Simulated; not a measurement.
**RbH3O2: from a trial structure to a relaxed crystal**

Method: DFT PBE, scalar-relativistic, plane waves, PAW. Cutoff 420 eV, Γ-centred k mesh, Gaussian smearing, no spin polarisation in the final step.

A relaxed cell is given with its space group left out.

```
CELL_PARAMETERS angstrom
4.79203 0.00000 0.00000
-2.39601 4.15002 0.00000
0.00000 0.00000 2.66259
ATOMIC_POSITIONS crystal
Rb 0.00000 0.00000 0.00000
H 0.50000 0.00000 0.50000
H 0.50000 0.50000 0.50000
H 0.00000 0.50000 0.50000
O 0.33333 0.66667 0.00000
O 0.66667 0.33333 0.00000
```

Formation energies are uncorrected and refer to the elements' standard structures at the same level (H₂, O₂ as molecules).

Task: What space group does it have?

Result: P6/mmm (No. 191). Conventional cell: a = 4.792 Å, c = 2.663 Å. Around Rb lie 2 Rb at 2.66 Å, 12 H at 2.74 Å and 6 O at 2.77 Å; H is coordinated by 4 O at 1.92 Å; around O lie 6 H at 1.92 Å.

Task: How far does it lie from the elements in energy?

Result: 0.64 eV/atom.

Task: Is it a metal?

Result: Yes, bands cross the Fermi level on the 12×12×14 mesh.

The final run used a 12×12×14 mesh on its 6-atom cell and 0.10 eV smearing. The k mesh leaves about 4 meV/atom of noise in metals. The cell came from a trial start, so RbH3O2 may not exist in this structure.

Cost: 3 runs of about 0.95 core-minutes in all, on Arm Neoverse V1 (shared hosts).